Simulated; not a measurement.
This log comes from an electronic-structure code, run on CdTe in the wurtzite structure. The cell was relaxed with r2SCAN and then strained (epitaxial -4.0 % in the xy plane, free normal strain +3.12 %), with the atoms relaxed again with r2SCAN; k points keep the names of the unstrained zone.

The cell given to it:
```
CELL_PARAMETERS angstrom
4.44874 0.00000 0.00000
-2.22437 3.85273 0.00000
0.00000 0.00000 7.83316
ATOMIC_POSITIONS crystal
Cd 0.33333 0.66667 0.00769
Cd 0.66667 0.33333 0.50769
Te 0.33333 0.66667 0.36731
Te 0.66667 0.33333 0.86731
```

What the program printed (shortened):
```
scf.n_extra_bands = 5 over 36 filled bands (N_el = 72.0): the run solves 41 bands
Pseudopotential: Cd, paw, valence charge 20, recommended cutoff 420 eV (normal)
Pseudopotential: Te, paw, valence charge 16, recommended cutoff 420 eV (normal)
Functional definition: HSE06
Crystal: 4 atoms, lattice volume = 134.259 Å³
Basis set: ecut = 420 eV, 2637 PW (Γ)
Symmetry: 12 space group operations
Space group: P63mc (ITA 186)
k-points: 14 of 72
[warm-up without exact exchange]
SCF 1 stopped early in 4 iterations: F = -30470.501759 eV  dr2 = 9.15e-6
[exact exchange on]
Exchange kernel: α = 0.2500, screened, ω = 0.2079 Å⁻¹, Wigner–Seitz truncation, v(0) = 1042.1261 eV·Å³, q-mesh 6×6×2
preconditioner: auto → none  [insulator: Δε(μ)=1.381 eV  ℏωp=19.2 eV]
SCF 2 stopped early in 6 iterations: F = -30487.154066 eV  dr2 = 2.57e-6
hybrid outer 1: dexx = +1.853e-2 eV, tail = 1.50e-4 eV
SCF 3 converged in 5 iterations: F = -30487.154347 eV  dr2 = 7.19e-10
hybrid outer 2: dexx = +8.459e-7 eV, tail = 5.15e-8 eV, Δε = 2.41e-3 eV, ΔF = 4.65e-3 eV/Å
hybrid SCF converged: 2 outer / 11 inner (+4 warm-up)
Free energy (F): -30487.154347 eV
Fermi energy:    7.342127 eV
--- Per-component energies (eV) ---
  E_band       = -1747.512953
  E_kinetic    = 1373.319689
  E_local      = -10778.701126
  E_nonlocal   = -554.508779
  E_hartree    = 5449.400288
  E_xc         = -482.611456
  E_vxc        = -518.818380
  E_exx        = -267.078803
  E_paw        = -17363.878048
  E_vpaw       = -1633.450935
  E_ewald      = -7861.530362
  E_core_change = -1.565429
--- Forces (eV/Å), atoms counted from 1 ---
  atom   1  Cd      0.00000      0.00000    -0.01128
  atom   2  Cd      0.00000      0.00000    -0.01128
  atom   3  Te      0.00000      0.00000      0.01121
  atom   4  Te      0.00000      0.00000      0.01121
--- Stress (GPa, compression-positive) ---
        3.181674       0.000000       0.000000
        0.000000       3.181674       0.000000
        0.000000       0.000000      -0.017207
  P = ⅓ Tr σ = 2.1154 GPa (21.154 kbar)
--- Band table (eV; the first three rows and the last of 14) ---
  k-point 0: bands = […, 2.1867, 6.5711, 6.5711, 6.7980, 7.3421, 7.3421, 8.7820, 10.2692, 12.4593, 12.8643, …]
  k-point 1: bands = […, 3.9843, 3.9843, 6.9306, 6.9306, 6.9306, 6.9306, 10.4531, 10.4531, 13.1411, 13.1411, …]
  k-point 2: bands = […, 2.3643, 5.3557, 5.8321, 6.2077, 6.6493, 7.1012, 9.7822, 11.1137, 12.3432, 12.8845, …]
  k-point 13: bands = […, 2.6530, 2.6530, 4.5061, 4.5061, 5.6822, 5.6822, 10.6478, 10.6478, 12.5914, 12.5914, …]
```

bands.tsv, columns around the gap (it counts bands from 0):
```tsv
# k_distance	band_31	band_32	band_33	band_34	band_35	band_36	band_37	band_38	band_39
# fermi_ev = 7.342127
# [0, 0, 0] at k_distance = 0.000000
# [0.5, 0, 0] at k_distance = 0.815421
# [0.3333333333, 0.3333333333, 0] at k_distance = 1.286204
# [0, 0, 0.5] at k_distance = 2.309630
# [0.5, 0, 0.5] at k_distance = 3.125051
# [0.3333333333, 0.3333333333, 0.5] at k_distance = 3.595834
# levels_relative_to = fermi_ev
0.000	-0.771	-0.771	-0.544	0.000	0.000	1.440	2.927	5.117	5.522
0.815	-4.254	-3.178	-1.968	-1.828	-0.899	3.241	3.333	4.378	5.823
1.286	-4.405	-3.388	-2.349	-2.349	-2.128	3.529	4.855	4.855	6.861
2.310	-3.358	-0.412	-0.412	-0.412	-0.412	3.111	3.111	5.799	5.799
3.125	-4.830	-1.947	-1.947	-1.486	-1.486	2.691	2.691	4.497	4.497
3.596	-4.689	-2.836	-2.836	-1.660	-1.660	3.306	3.306	5.249	5.249
```
In order the rows are Γ, M, K, A, L, H.

**Question.** Write the input file that gave this output.

**Answer.**
```yaml
crystal:
  # lattice and atoms as above
kpoints:
  mp_grid: { grid: [6, 6, 2] }
  band_path:
    path:
      - [0.0, 0.0, 0.0]
      - [0.5, 0.0, 0.0]
      - [0.3333333333, 0.3333333333, 0.0]
      - [0.0, 0.0, 0.5]
      - [0.5, 0.0, 0.5]
      - [0.3333333333, 0.3333333333, 0.5]
    npoints: 1
hamiltonian:
  xc: hse06
scf:
  occupations: { method: fixed }
  n_extra_bands: 5
output:
  forces: true
  stress: true
  eigenvalues: true
```
A single point prints forces and stress when the output block asks for them. The exchange loop and the term E_exx show exact exchange. Not every key shows in the log; this is the file that was used, less any keys that only write grids.

Wall time 34 s on 1 × NVIDIA H100 80GB HBM3 with 2 threads of AMD EPYC 7R13 Processor (Zen 3), on a shared host, load about 0.8 per core; peak host memory 2.7 GiB.

Simulation only: spin-unpolarised, and no claim that this is the phase found in nature.

Spin-orbit coupling is left out, which matters wherever the heavy atoms make up the band edges.

The program warns that its thresholds are loose for a hybrid's stress.

The meshes of the hybrids are coarse, so their gaps aren't converged to the digits shown.
